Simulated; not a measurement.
Relaxed sheet of GaAs (a trial structure of the honeycomb type):

```
CELL_PARAMETERS angstrom
4.02408 0.00000 0.00000
-2.01204 3.48495 0.00000
0.00000 0.00000 28.00000
ATOMIC_POSITIONS crystal
Ga 0.33333 0.66667 0.51048
As 0.66667 0.33333 0.48952
```

All numbers below come from DFT PBE+D3(BJ), scalar-relativistic, plane waves, PAW. Cutoff 420 eV; k points 12×12×1 on the computed 2-atom cell (Γ-centred); Gaussian smearing, width 0.02 eV; no spin polarisation. The sheet is isolated along c (Coulomb cut-off).

Atoms relax at each strain; stress is positive in compression. Unstrained: gap 1.23 eV, thickness 0.587 Å.

Q: How does it respond to strain along x (y held) of -2, +2, +5 %?

A:
```tsv
strain (%)	ΔE (meV/cell)	σxx (N/m)	σyy (N/m)	gap	thickness (Å)
-2	9.1	1.06	0.35	1.37 eV	0.610
+2	8.7	-0.97	-0.32	0.98 eV	0.567
+5	51.3	-2.24	-0.75	0.63 eV	0.544
```

Gaps are read on the k points sampled, so a band crossing between them can be missed.

Timing: 4 of the runs behind this (inputs of 2 atoms) needed 72 s to 1.7 min of wall time each, on one thread of AMD EPYC 7R43 (Zen 3). The hosts were shared, so the times are rough. The program was a development build.
